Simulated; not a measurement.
Method: DFT PBE, scalar-relativistic, plane waves, PAW. Several structures of CdBi3O were relaxed, and the powder pattern of one of them was computed from 10° to 70° in 2θ (λ = 1.5406 Å; lines under 1 % are left out).

Cu Kα1 powder pattern (kinematic, no thermal factors).
2θ (°) (relative intensity): 17.64 (6), 25.05 (2), 30.81 (100), 35.73 (56), 40.11 (3), 44.13 (1), 51.42 (40), 54.79 (2), 61.15 (45), 64.19 (14)

Question: Which structure gives it?
A.

```
Cd Bi O
1.0
     5.02233    0.00000    0.00000
     0.00000    5.02233    0.00000
     0.00000    0.00000    5.02233
Cd Bi O
1 3 1
Direct
  0.00000 0.00000 0.00000
  0.00000 0.50000 0.50000
  0.50000 0.00000 0.50000
  0.50000 0.50000 0.00000
  0.50000 0.50000 0.50000
```

B.

```
Cd Bi O
1.0
     3.35700    1.93816    3.34738
    -3.35700    1.93816    3.34738
     0.00000   -3.87633    3.34738
Cd Bi O
1 3 1
Direct
  0.00000 0.00000 0.00000
  0.00000 0.50000 0.50000
  0.50000 0.00000 0.50000
  0.50000 0.50000 0.00000
  0.50000 0.50000 0.50000
```

C.

```
Cd Bi O
1.0
     3.41396    0.00000    0.00000
     0.00000    3.41396    0.00000
     0.00000    0.00000   12.07279
Cd Bi O
1 3 1
Direct
  0.00000 0.00000 0.50000
  0.00000 0.00000 0.74163
  0.00000 0.00000 0.25837
  0.50000 0.50000 0.00000
  0.00000 0.00000 0.00000
```

Answer: A. Its strongest line, at 2θ = 30.81°, has d = λ/(2 sin θ) = 2.900 Å and is the (1 1 1) reflection of the conventional Pm-3m cell with a = 5.022 Å. The others have their strongest lines at 32.0° (B); 30.0° (C).

The cells needn't be stable.
